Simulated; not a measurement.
# WP (rocksalt): a single-point run

Wanted: a converged single-point run for WP (rocksalt), and a check of what comes out. The structure is shown as the input types it.

Program: an electronic-structure code. Level of theory: DFT PBE, scalar-relativistic, plane waves, PAW. These are calculated values, not measurements.

3 further runs of the same task are left out: 1 that didn't finish, 2 set aside as unsound or not needed. Runs told in other sessions of the task aren't counted.

## 1. Starting point

The structure is cubic, space group Fm-3m (No. 225). Conventional cell: a = 4.966 Å, b = 4.966 Å, c = 4.966 Å, α = 90.00°, β = 90.00°, γ = 90.00°. W (site symmetry m-3m) is surrounded by 6 P at 2.48 Å. P (site symmetry m-3m) has 6 W at 2.48 Å in its first shell of neighbours.

As a file:

```cif
data_structure
_symmetry_space_group_name_H-M 'Fm-3m'
_symmetry_Int_Tables_number 225
_cell_length_a 4.9657
_cell_length_b 4.9657
_cell_length_c 4.9657
_cell_angle_alpha 90.000
_cell_angle_beta 90.000
_cell_angle_gamma 90.000
_cell_volume 122.45
loop_
_atom_site_label
_atom_site_type_symbol
_atom_site_symmetry_multiplicity
_atom_site_Wyckoff_symbol
_atom_site_fract_x
_atom_site_fract_y
_atom_site_fract_z
_atom_site_occupancy
W1 W 4 b 0.50000 0.00000 0.00000 1
P1 P 4 a 0.00000 0.00000 0.00000 1
```

## 2. The run

Contents of input.yaml:

```yaml
crystal:
  lattice:
    - [0.0, 2.4828567913, 2.4828567913]
    - [2.4828567913, 0.0, 2.4828567913]
    - [2.4828567913, 2.4828567913, 0.0]
  atoms:
    - { symbol: W, position: [0.5, 0.5, 0.5] }
    - { symbol: P, position: [0.0, 0.0, 0.0] }
basis:
  ecutwfc: 420
  ecutrho_ratio: 4
kpoints:
  mp_grid: { grid: [12, 12, 12] }
hamiltonian:
  xc: pbe
scf:
  occupations: { method: fermi_dirac, width: 1.0 }
  max_iter: 60
output:
  forces: true
  stress: true
```

Launch:

```console
$ dft run input.yaml --threads 2 --pin off --max-ram 2662MiB --backend cpu --events-out ev --progress --plain --runs-dir out
```

**Question.** How will this run end, and is anything wrong with its input?

This run ends as converged. It gives a pressure of 16 GPa, which is large; a structure far from rest gives such values too, whatever the setting.

In the input, scf.occupations.method is fermi_dirac; scf.occupations.width is 1.0. A smearing this wide moves electrons out of filled levels into empty ones. A Fermi-Dirac width of 1 eV is an electron temperature of 11600 K.

Run again and compare: set scf.occupations.method to gaussian and scf.occupations.width to 0.05.

Timing: of two timed runs behind this (inputs of 2 atoms), the shorter took 0.91 s of wall time and the longer 0.97 s, on 2 threads of Arm Neoverse V2. Among them: PBE single point, 0.91 s. The hosts were shared with other jobs. The program was a development build.
